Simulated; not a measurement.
## SnS2 at a changed volume: ³³S NMR of the central transition

Cell: a structure deposited in the COD, relaxed with PBE at fixed cell and then changed (volume scaled by 1.06, ions relaxed).

```xyz
3
Lattice="3.6757 0.0000 0.0000 -1.8379 3.1833 0.0000 0.0000 0.0000 5.5671" Properties=species:S:1:pos:R:3 pbc="T T T"
Sn    0.0000    0.0000    0.0000
S     1.8379    1.0611    4.1007
S     0.0000    2.1222    1.4663
```

Atoms are numbered from 1 in the order listed; like atoms form one site, named after its first atom.

The numbers come from a DFT calculation (PBE, plane waves and PAW, scalar-relativistic, 420 eV cutoff, Γ-centred 14×14×8 k-points, Fermi–Dirac smearing 0.02 eV).

³³S has I = 3/2 and Q = -69.40 mb (Pyykkö 2018); at 7.05 T its Larmor frequency is ν₀ = 23.1 MHz. Only the quadrupole interaction is simulated: positions count from each site's isotropic chemical shift, and shift anisotropy, dipolar and J coupling are left out.

**Question.** Simulate the second-order pattern (static powder, Gaussian broadening 10 kHz) of site S (3 Sn at 2.58 Å).

**Answer.** The calculation gives C_Q = 7.93 MHz and η = 0.00, so ν_Q = 3.97 MHz and the centre of gravity lies at -2956 ppm (-68.2 kHz).

(offset (kHz), height): (-247.1, 0), (-229.9, 89), (-212.7, 100), (-195.6, 64), (-178.4, 51), (-161.3, 45), (-144.1, 41), (-126.9, 39), (-109.8, 36), (-92.6, 35), (-75.5, 34), (-58.3, 34), (-41.1, 33), (-24.0, 33), (-6.8, 32), (10.4, 26), (27.5, 27), (44.7, 29), (61.8, 32), (79.0, 36), (96.2, 45), (113.3, 71), (130.5, 63), (147.6, 0)

An axis of threefold or higher order runs through S, so V_zz lies along it and η is zero.

With ν_Q/ν₀ up to 0.17, terms beyond second order are no longer negligible.

Without spin–orbit coupling (the program notes it for Sn) the gradients can shift by some per cent, and by up to a factor of two, as the program warns.

Run time: the run behind this (3 atoms in its input) took 18 s (wall time) on one thread of Intel Xeon 6975P-C (Granite Rapids). Command: `dft run input.yaml --threads 1 --pin off --max-ram 3072MiB --backend cpu --events-out ev --progress --plain --runs-dir out`. The host was shared, and the program was a development build.
